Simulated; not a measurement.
Level of theory: DFT PBE, scalar-relativistic, plane waves, PAW. Settings: cutoff 420 eV, Γ-centred meshes spaced at most about 0.3 Å⁻¹, and about 0.25 Å⁻¹ or finer for metals (2π included), Gaussian smearing. No spin polarisation.

The zero of energy is the elements' standard structures at the same level (O₂ as a molecule); no fitted shifts are applied.

All energies are static (0 K, no zero-point motion). The comparison covers the computed candidates alone.

A search for Zn₂O gave 8 distinct relaxed structures. Coordination counts O atoms around Zn (those within 1.25 times the shortest such distance or 1.15 times the sum of covalent radii, 1.27 where that leaves under three; the shortest distance is added where it exceeds 1.18 times the sum of covalent radii). Cells relaxed within their symmetry can be saddle points.

Problem. What is the best candidate for Zn₂O?

Solution. The one with space group P3m1 (No. 156), reached from: a cell proposed by chemical analogy. It has a = 3.169 Å, c = 9.570 Å, 13.9 Å³/atom, no gap on the mesh. Zn on its first site has 4 O at 1.95–1.99 Å and 12 Zn at 3.17–3.36 Å; Zn on its second site is surrounded by 3 O at 2.02 Å, 3 Zn at 2.81 Å and 6 Zn at 3.17 Å; around Zn on its third site lie 1 O at 1.96 Å and 3 Zn at 2.62 Å; O on its first site has 4 Zn at 1.96–1.99 Å; 2 more sites not described. Its energy over the elements is −0.82 eV/atom. A negative formation energy is needed for stability but isn't enough: competing phases decide. An observed structure of this formula, if there is one, may be missing.

```
Zn O
1.0
     3.16918    0.00000    0.00000
    -1.58459    2.74459    0.00000
     0.00000    0.00000    9.57048
Zn O
4 2
Direct
  0.33333 0.66667 0.27328
  0.66667 0.33333 0.56788
  0.00000 0.00000 0.98741
  0.33333 0.66667 0.79113
  0.00000 0.00000 0.19188
  0.33333 0.66667 0.47742
```

Problem. How much higher is the Fd-3m structure with 13.2 Å³/atom and coordination Zn 6 from 2.8 Å (reached from: cubic Laves (C15) type (Fd-3m))?

Solution. 1.07 eV/atom. Its gap on the mesh is 0.92 eV.

Problem. How much higher is the R-3m structure with 12.3 Å³/atom and coordination Zn 3 (reached from: a cell proposed by chemical analogy)?

Solution. 140 meV/atom. It has the anti-cadmium chloride type. It has no gap on its mesh.
